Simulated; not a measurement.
# LaI2 (MoSi2 type): zero-pressure volume and bulk modulus with PBE + D3(BJ), part 2 of 3

Aim: take the cell of LaI2 (MoSi2 type) to zero pressure with PBE + D3(BJ), then fit an equation of state.

DFT PBE + D3(BJ), scalar-relativistic, plane waves, PAW.

## (8) Volume × 0.96 of the new zero

The input, input.yaml:

```yaml
crystal:
  lattice:
    - [-1.9306175559, 1.9306175559, 6.7034910118]
    - [1.9306175559, -1.9306175559, 6.7034910118]
    - [1.9306175559, 1.9306175559, -6.7034910118]
  atoms:
    - { symbol: La, position: [0.0, 0.0, 0.0] }
    - { symbol: I, position: [0.3609002415, 0.3609002415, 0.0] }
    - { symbol: I, position: [0.6390997585, 0.6390997585, 0.0] }
basis:
  ecutwfc: 420
  ecutrho_ratio: 4
kpoints:
  mp_grid: { grid: [8, 8, 8] }
hamiltonian:
  xc: pbe
  dispersion: d3bj
scf:
  occupations: { method: gaussian, width: 0.05 }
output:
  forces: true
  stress: true
  eigenvalues: true
relax:
  f_tol: 0.01
  max_steps: 40
  cell: { stress_tol: 0.1, fix: [volume] }
```

Command:

```sh
$ dft run input.yaml --threads 4 --pin off --max-ram 6144MiB --backend cpu --events-out ev --progress --plain --runs-dir out
```

Output:

```text
Warning: RAYON_NUM_THREADS=4 ignored (pool sized by the plan → 4); use --threads N
basis.fft_grid_basis auto: the FFT boxes are laid along the combinations [[1, 0, 1], [0, 1, 1], [0, 0, 1]] of the cell's own vectors, 3.861, 3.861 and 7.238 Å long. The dense box has 27×27×50 points. Along the cell's own vectors, as sized, it would have 50×50×50, 3.43 times as many. Of the 16 symmetry operations that the crystal satisfies within crystal.symmetry.tolerance (time reversal apart; of a slab, those that keep its plane) the dense box along the cell's own vectors carries 16, and the one as laid loses 12 of those. basis.fft_grid_basis: typed keeps the cell's own vectors: state it where this run's energies or levels are differenced outside the engine with another run's, or held beside a run that keeps those vectors.
Engine: dft, aarch64-unknown-linux-gnu
Pseudopotentials: kind: paw
Pseudopotential: La, paw, valence charge 11, recommended cutoff 420 eV (normal), La.paw
Pseudopotential: I, paw, valence charge 17, recommended cutoff 420 eV (normal), I.paw
Functional definition: PBE
  parameter kappa = 0.804
  parameter beta = 0.06672455060314922
  exchange = pbe_x(kappa = kappa, mu = beta*pi^2/3)
  correlation = pbe_c(beta = beta)
Crystal: 3 atoms, lattice volume = 99.943 Å³
Basis set: ecut = 420 eV, 1971 PW (Γ), FFT grids on a1+a3, a2+a3, a3, exchange–correlation on 54×54×100 points (8 copies of the dense FFT grid, shifted against one another)
Bands: 27, of which v1, the nominal top of the filled ones, is band 23 counted from 1 (22 counted from 0)
Symmetry: 16 space group operations
Space group: I4/mmm (ITA 139), of the structure as read, at distance tolerance 4.6e-5 Å
k-points: 59 of 512
Non-local potential: La, projectors of the file, l = 0: 3, l = 1: 2, l = 2: 2, l = 3: 3
Non-local potential: I, projectors of the file, l = 0: 2, l = 1: 2, l = 2: 2, l = 3: 2
PAW form: soft (Blöchl's): semilocal exchange-correlation on the pseudo side does not see the compensation charge
PAW one-centre angular grid: La, 590 points (default); XC on 64 Gauss nodes
PAW one-centre angular grid: I, 590 points (default); XC on 64 Gauss nodes
Initial density: superposition of atomic densities (neutral atoms: chi_scale 0, normalization atom), corrected by the library's trained network
Initial wavefunctions: pseudopotential atomic-orbital guess
Functional: x = pbe(κ = 0.804, μ = 0.2195149727645171), c = pbe(β = 0.06672455060314922)
SCF iter   1: F=—  HF=-21281.302526 eV  |F-HF|=—  |Δ(HF+E_count)|=         —  Δρ=4.06e-3  dr2=5.83e-2  ethr=1.77e-3  ⟨swp⟩=6.3  Hψ=6751  notcnv=0
preconditioner: auto → Kerker (q_TF=auto, 2.389 Å⁻¹)  [metal: Δε(μ)=0.045 eV  Ē_g=10.234 eV  σ=0.050 eV  W_gap=0.47  n_scr=24 (ndim 8)  ℏωp=17.8 eV  f_vac=0.009  D(μ)=1.36/eV (n_scr^D=2)]
SCF iter   2: F=—  HF=-21281.295366 eV  |F-HF|=—  |Δ(HF+E_count)|=   7.16e-3  Δρ=2.62e-3  dr2=2.57e-2  ethr=1.30e-4  ⟨swp⟩=2.3  Hψ=2897  notcnv=0  defer=22
SCF iter   3: F=—  HF=-21281.291308 eV  |F-HF|=—  |Δ(HF+E_count)|=   4.06e-3  Δρ=6.49e-4  dr2=1.71e-3  ethr=5.70e-5  ⟨swp⟩=2.3  Hψ=2307  notcnv=0  defer=22
SCF iter   4: F=—  HF=-21281.291068 eV  |F-HF|=—  |Δ(HF+E_count)|=   2.40e-4  Δρ=3.21e-4  dr2=2.48e-4  ethr=3.81e-6  ⟨swp⟩=2.0  Hψ=1961  notcnv=0  defer=22
SCF iter   5: F=—  HF=-21281.291093 eV  |F-HF|=—  |Δ(HF+E_count)|=   2.50e-5  Δρ=1.01e-4  dr2=3.11e-5  ethr=5.52e-7  ⟨swp⟩=2.0  Hψ=2023  notcnv=0  defer=22
SCF iter   6: F=—  HF=-21281.291095 eV  |F-HF|=—  |Δ(HF+E_count)|=   1.33e-6  Δρ=3.83e-5  dr2=2.91e-6  ethr=6.90e-8  ⟨swp⟩=2.0  Hψ=2076  notcnv=0  defer=12
SCF iter   7: F=—  HF=-21281.291096 eV  |F-HF|=—  |Δ(HF+E_count)|=   1.39e-6  Δρ=8.78e-6  dr2=1.29e-7  ethr=6.46e-9  ⟨swp⟩=2.0  Hψ=2178  notcnv=0  defer=12
SCF iter   8: F=-21281.291096 eV  HF=-21281.291096 eV  |F-HF|=2.46e-9  |Δ(HF+E_count)|=   3.94e-8  Δρ=2.35e-6  dr2=7.47e-9  ethr=2.22e-10  ⟨swp⟩=8.0  Hψ=7180  notcnv=0
SCF 1 converged in 8 iterations: F = -21281.291096 eV  dr2 = 7.47e-9
relax step   1: F+E_penalty+E_count = -21281.29109620 eV  Δ(F+E_penalty+E_count) = +0.000e0 eV  max|allowed force component| = 9.484e-2 eV/Å  Δτ_max = 0.0000 Å  P = +1.475 GPa  Ω = 99.943 Å³  fix = [volume]  reactions: volume +1.475 GPa  (8 SCF iters, dr2 threshold 1.00e-7 eV, accepted)
Initial density: handed on by an earlier stage of this run
Initial wavefunctions: those handed on with the density
iter 1 solved again at ethr=4.88e-6 eV; its pass at ethr=3.10e-3 eV (dr2=2.20e-3 eV) is discarded
SCF iter   1: F=—  HF=-21281.293584 eV  |F-HF|=—  |Δ(HF+E_count)|=         —  Δρ=1.26e-3  dr2=2.38e-3  ethr=4.88e-6  ⟨swp⟩=2.5  Hψ=10699  notcnv=0
preconditioner: auto → Kerker (q_TF=auto, 2.389 Å⁻¹)  [metal: Δε(μ)=0.025 eV  Ē_g=10.104 eV  σ=0.050 eV  W_gap=0.28  n_scr=24 (ndim 8)  ℏωp=17.8 eV  f_vac=0.002  D(μ)=1.62/eV (n_scr^D=10)]
SCF iter   2: F=—  HF=-21281.293124 eV  |F-HF|=—  |Δ(HF+E_count)|=   4.60e-4  Δρ=6.77e-4  dr2=8.01e-4  ethr=4.88e-6  ⟨swp⟩=2.1  Hψ=2656  notcnv=0
SCF iter   3: F=—  HF=-21281.292920 eV  |F-HF|=—  |Δ(HF+E_count)|=   2.04e-4  Δρ=1.30e-4  dr2=6.14e-5  ethr=1.78e-6  ⟨swp⟩=3.0  Hψ=3129  notcnv=0
SCF iter   4: F=—  HF=-21281.292906 eV  |F-HF|=—  |Δ(HF+E_count)|=   1.45e-5  Δρ=5.38e-5  dr2=9.08e-6  ethr=1.36e-7  ⟨swp⟩=2.0  Hψ=1947  notcnv=0
SCF iter   5: F=—  HF=-21281.292906 eV  |F-HF|=—  |Δ(HF+E_count)|=   4.49e-7  Δρ=2.58e-5  dr2=1.17e-6  ethr=2.02e-8  ⟨swp⟩=2.0  Hψ=1965  notcnv=0
SCF iter   6: F=-21281.292906 eV  HF=-21281.292906 eV  |F-HF|=2.74e-9  |Δ(HF+E_count)|=   6.83e-8  Δρ=8.42e-6  dr2=4.53e-8  ethr=6.67e-10  ⟨swp⟩=6.7  Hψ=7428  notcnv=0
SCF 2 converged in 6 iterations: F = -21281.292906 eV  dr2 = 4.53e-8
relax step   2: F+E_penalty+E_count = -21281.29290619 eV  Δ(F+E_penalty+E_count) = -1.810e-3 eV  max|allowed force component| = 5.805e-2 eV/Å  Δτ_max = 0.0252 Å  P = +1.049 GPa  Ω = 99.943 Å³  energy of the carried Pulay correction = -1.469e-18 eV  fix = [volume]  reactions: volume +1.049 GPa  (6 SCF iters, dr2 threshold 3.00e-7 eV, accepted)
iter 1 solved again at ethr=5.56e-7 eV; its pass at ethr=3.10e-3 eV (dr2=2.50e-4 eV) is discarded
SCF iter   1: F=—  HF=-21281.293636 eV  |F-HF|=—  |Δ(HF+E_count)|=         —  Δρ=3.47e-4  dr2=2.76e-4  ethr=5.56e-7  ⟨swp⟩=3.1  Hψ=10671  notcnv=0
preconditioner: auto → Kerker (q_TF=auto, 2.389 Å⁻¹)  [metal: Δε(μ)=0.023 eV  Ē_g=10.106 eV  σ=0.050 eV  W_gap=0.26  n_scr=24 (ndim 8)  ℏωp=17.8 eV  f_vac=0.002  D(μ)=1.65/eV (n_scr^D=10)]
SCF iter   2: F=—  HF=-21281.293591 eV  |F-HF|=—  |Δ(HF+E_count)|=   4.46e-5  Δρ=1.95e-4  dr2=1.09e-4  ethr=5.56e-7  ⟨swp⟩=1.7  Hψ=1854  notcnv=0
SCF iter   3: F=—  HF=-21281.293559 eV  |F-HF|=—  |Δ(HF+E_count)|=   3.19e-5  Δρ=3.82e-5  dr2=7.99e-6  ethr=2.42e-7  ⟨swp⟩=2.0  Hψ=1974  notcnv=0
SCF iter   4: F=—  HF=-21281.293558 eV  |F-HF|=—  |Δ(HF+E_count)|=   1.19e-6  Δρ=2.03e-5  dr2=1.19e-6  ethr=1.77e-8  ⟨swp⟩=2.0  Hψ=2010  notcnv=0
SCF iter   5: F=-21281.293558 eV  HF=-21281.293558 eV  |F-HF|=5.47e-8  |Δ(HF+E_count)|=   1.31e-8  Δρ=8.50e-6  dr2=1.34e-7  ethr=4.68e-10  ⟨swp⟩=7.1  Hψ=7762  notcnv=0
SCF 3 converged in 5 iterations: F = -21281.293558 eV  dr2 = 1.34e-7
relax step   3: F+E_penalty+E_count = -21281.29355792 eV  Δ(F+E_penalty+E_count) = -6.517e-4 eV  max|allowed force component| = 4.961e-3 eV/Å  Δτ_max = 0.0062 Å  P = +1.123 GPa  Ω = 99.943 Å³  fix = [volume]  reactions: volume +1.123 GPa  (5 SCF iters, dr2 threshold 2.11e-7 eV, accepted)
Initial wavefunctions: pseudopotential atomic-orbital guess (no wavefunctions were taken with the density)
iter 1 solved again at ethr=8.97e-8 eV; its pass at ethr=3.10e-3 eV (dr2=4.04e-5 eV) is discarded
SCF iter   1: F=—  HF=-21281.292996 eV  |F-HF|=—  |Δ(HF+E_count)|=         —  Δρ=1.89e-4  dr2=8.21e-7  ethr=8.97e-8  ⟨swp⟩=4.1  Hψ=12035  notcnv=0
preconditioner: auto → Kerker (q_TF=auto, 2.389 Å⁻¹)  [metal: Δε(μ)=0.023 eV  Ē_g=10.108 eV  σ=0.050 eV  W_gap=0.25  n_scr=24 (ndim 8)  ℏωp=17.8 eV  f_vac=0.002  D(μ)=1.65/eV (n_scr^D=10)]
SCF iter   2: F=—  HF=-21281.293412 eV  |F-HF|=—  |Δ(HF+E_count)|=   4.15e-4  Δρ=9.59e-5  dr2=2.54e-7  ethr=1.83e-9  ⟨swp⟩=2.0  Hψ=2367  notcnv=0
SCF iter   3: F=—  HF=-21281.293557 eV  |F-HF|=—  |Δ(HF+E_count)|=   1.46e-4  Δρ=2.32e-6  dr2=2.45e-8  ethr=5.65e-10  ⟨swp⟩=2.0  Hψ=1902  notcnv=0
SCF iter   4: F=—  HF=-21281.293557 eV  |F-HF|=—  |Δ(HF+E_count)|=   1.13e-8  Δρ=1.16e-6  dr2=4.91e-9  ethr=5.45e-11  ⟨swp⟩=2.0  Hψ=1995  notcnv=0
SCF iter   5: F=—  HF=-21281.293557 eV  |F-HF|=—  |Δ(HF+E_count)|=   2.55e-9  Δρ=3.36e-7  dr2=2.75e-10  ethr=1.09e-11  ⟨swp⟩=2.0  Hψ=2034  notcnv=0
SCF iter   6: F=-21281.293557 eV  HF=-21281.293557 eV  |F-HF|=7.28e-12  |Δ(HF+E_count)|=  1.46e-11  Δρ=1.17e-7  dr2=2.52e-11  ethr=1.00e-12  ⟨swp⟩=4.9  Hψ=6168  notcnv=0
SCF 4 converged in 6 iterations: F = -21281.293557 eV  dr2 = 2.52e-11
relax step   4: F+E_penalty+E_count = -21281.29355704 eV  Δ(F+E_penalty+E_count) = +8.746e-7 eV  max|allowed force component| = 4.746e-3 eV/Å  Δτ_max = 0.0000 Å  P = +1.123 GPa  Ω = 99.943 Å³  fix = [volume]  reactions: volume +1.123 GPa  stress off target by 5.25e-2 GPa on what of the cell is left free  SCF on the basis re-selected at this cell (its energy is not comparable with the rows above)  (6 SCF iters)
basis re-selected at this cell: Δ(F+E_penalty+E_count) = +8.746e-7 eV, ΔP = -0.000 GPa vs the last step (what re-selecting the basis moved, of the pressure what is left beyond the Pulay correction that the steps carried, after the strain that the cell walked since its last selection, with what the two solves' SCF thresholds leave and, on support functions, any second-order correction that the steps lacked; it is no measure of the basis error at this ecutwfc). This SCF's stress stands 5.25e-2 GPa from its target on what of the cell is left free (relax.cell.stress_tol is 1.00e-1 GPa) and its largest allowed force component is 4.75e-3 eV/Å (relax.f_tol is 1.00e-2 eV/Å): within both
SCF converged after 6 iterations
Free energy (F): -21281.293557 eV
Harris-Foulkes:  -21281.293557 eV  (|F-HF|=7.28e-12)
Internal energy: -21281.291494 eV  (E = F + TS)
E sigma→0 (E₀):  -21281.292526 eV
Entropy (-TS):   -0.002063 eV (-0.688 meV/atom)
Fermi energy:    11.058213 eV
--- Per-component energies (eV) ---
  E_band       = -702.406901
  E_kinetic    = 573.077509
  E_local      = -3925.699166  (includes V_loc(G=0)·N_el)
  E_nonlocal   = -85.506786
  E_hartree    = 2020.333833
  E_xc         = -397.200200
  E_vxc        = -407.239296  (∫ρ·V_xc dr)
  E_paw        = -15049.637500  (= ΣΔE_a)
  E_vpaw       = -897.706914  (= ΣTr[D̂ρ^β])
  E_aug_tail   = -0.000007  (compensation charges beyond the density's cutoff)
  E_ewald      = -4415.421497
  E_disp       = -1.237681  (pairwise vdW)
  E_smearing   = -0.002063  (= −TS)
  E_closure    = 0.000000  (closes the sum)
  Σ components = -21281.293557   (vs F -21281.293557, Δ=0.00e0)
--- Forces (eV/Å), atoms counted from 1 ---
  atom   1  La    -0.00000000     0.00000000     0.00000000
  atom   2  I      0.00000000    -0.00000000     0.00474556
  atom   3  I     -0.00000000    -0.00000000    -0.00474556
  max |Σ_I F_I| component: 1.73e-18 eV/Å
--- Stress (GPa, compression-positive) ---
        1.149225       0.000000       0.000000
        0.000000       1.149225       0.000000
        0.000000       0.000000       1.070428
  P = ⅓ Tr σ = 1.1230 GPa (11.230 kbar)
--- Band table (eV; the first three rows and the last of 59) ---
  k-point 0: bands = ["-35.1661", "-35.1657", "-35.1629", "-35.1627", "-35.1566", "-35.1566", "-35.1562", "-35.1562", "-35.1544", "-35.1526", "-22.4318", "-6.5331", "-5.8667", "-5.8667", "-3.6087", "-2.4316", "4.9109", "7.6766", "7.6766", "8.5139", "8.5139", "8.7880", "9.7801", "11.8612", "12.1317", "12.2303", "12.2303"]
  k-point 1: bands = ["-35.1662", "-35.1659", "-35.1624", "-35.1622", "-35.1567", "-35.1565", "-35.1564", "-35.1562", "-35.1542", "-35.1524", "-22.4173", "-6.4613", "-6.0498", "-5.9492", "-3.3345", "-2.4856", "5.2218", "7.1552", "7.5991", "7.6452", "7.9899", "8.6288", "10.5770", "12.0526", "12.0698", "12.1936", "12.2371"]
  k-point 2: bands = ["-35.1665", "-35.1663", "-35.1611", "-35.1610", "-35.1570", "-35.1569", "-35.1563", "-35.1563", "-35.1538", "-35.1519", "-22.3829", "-6.3078", "-6.3076", "-6.1417", "-2.8965", "-2.5353", "5.5128", "6.2299", "6.8086", "7.0811", "7.3512", "8.5807", "11.6889", "11.8087", "12.1583", "12.1825", "12.2868"]
  k-point 58: bands = ["-35.1660", "-35.1657", "-35.1629", "-35.1627", "-35.1571", "-35.1571", "-35.1557", "-35.1557", "-35.1546", "-35.1524", "-22.4317", "-6.5629", "-5.8670", "-5.8670", "-3.1859", "-2.9029", "6.2645", "6.7982", "8.0062", "8.0062", "8.1399", "8.1399", "9.7505", "11.3902", "11.8995", "12.2139", "12.2139"]
--- Relaxed structure (3 steps of the walk, 3 accepted, 1 SCFs on fresh bases) ---
  F+E_penalty+E_count = -21281.29355704 eV   max|allowed force component| = 4.746e-3 eV/Å   (the final SCF, on the basis selected at the relaxed cell)
  cell:  # Å, volume = 99.9433 Å³
    - [-1.9370082844199545, 1.9370082844199545, 6.65933062210056]
    - [1.9370082844199545, -1.9370082844199545, 6.65933062210056]
    - [1.9370082844199545, 1.9370082844199545, -6.65933062210056]
  atoms:
    - { symbol: La, position: [2.1564926306348108e-20, 2.156492630634811e-20, 5.1956873055268235e-36] }
    - { symbol: I, position: [0.3594840447259588, 0.3594840447259588, 6.20409276692185e-37] }
    - { symbol: I, position: [0.6405159552740411, 0.6405159552740411, -5.5355819178856443e-36] }
```

Run time: 8.9 s. Hardware: 4 threads of Arm Neoverse V2, shared host; peak memory 0.51 GiB.

Relaxation path:

| step | energy from step 1 (meV/atom) | largest force component (eV/Å) | pressure (GPa) | volume (Å³/atom) |
| --- | --- | --- | --- | --- |
| 1 | 0.0 | 0.095 | 1.48 | 33.314 |
| 2 | -0.6 | 0.058 | 1.05 | 33.314 |
| 3 | -0.8 | 0.005 | 1.12 | 33.314 |
| 4 | -0.8 | 0.005 | 1.12 | 33.314 |

Step 1 is the start. Step 4 repeats the geometry before it on a plane-wave basis chosen anew for the final cell, which leaves the energy as it was. The run keeps the 16 symmetry operations that it found, so it can't reach a distortion that breaks them.

This gives: volume 33.314 Å³/atom, pressure 1.12 GPa, a metal on this mesh.

(Continued in part 3 of 3.)
